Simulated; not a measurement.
The system is TiS.

```
Ti S
1.0
     3.60866    0.00000    0.00000
    -1.80433    3.12519    0.00000
     0.00000    0.00000    3.52187
Ti S
1 1
Cartesian
  0.0000 0.0000 0.0000
  1.8043 1.0417 1.7609
```

The cell comes from a database or a generator and needn't be the stable form of this composition.

Base run:

| Property | Result |
| --- | --- |
| Program | unnamed code |
| Functional | LDA |
| Potentials or basis | built-in PAW |
| Cutoff | 420 eV (not typed: the program's choice for these potentials) |
| k mesh | 6 × 6 × 5 |
| Occupations | gaussian, width 0.05 eV |
| Spin | collinear spin, random start |
| Starting moments | [0.89, 0.0] μB |
| Hubbard terms | Ti d U = 3 eV |

Its results: band gap on the k mesh none (metal or under the smearing width); pressure -9.2 GPa; net moment 2.00 μB per cell; site moments Ti +1.59; S -0.02 μB; largest force 0.172 eV/Å.

Question: The run is repeated on the same cell with these changes: hubbard terms from Ti d U = 3 eV to Ti d U = 5 eV; moments at the start from [0.89, 0.0] to [-0.1, 0.0]. What comes out?

Answer: Band gap on the k mesh 0.55 eV, indirect (least direct gap 0.87 eV); pressure -4.8 GPa; net moment -2.00 μB per cell; site moments Ti -1.63; S +0.02 μB; largest force 0.208 eV/Å.

Caveats: the magnetic or orbital state may not be the lowest; the PAW data sets come from PBE, with cores solved anew for the run's functional, which leaves a small shift of forces and pressure; odd divisions of the mesh miss points on the zone boundary, where band edges often lie, so the gap on the mesh can be too wide (some runs).

A k mesh can miss the band edges.

Of two timed runs behind this (LDA+U single point; inputs of 2 atoms), the shorter needed 89 s of wall time and the longer 2.1 min, on 2 threads of Intel Xeon at 2.5 GHz (Skylake/Cascade Lake). Launch command: `dft run input.yaml --threads 2 --pin off --max-ram 5632MiB --backend cpu --events-out ev --progress --plain --runs-dir out`. The hosts were shared with other jobs. The program was a development build.
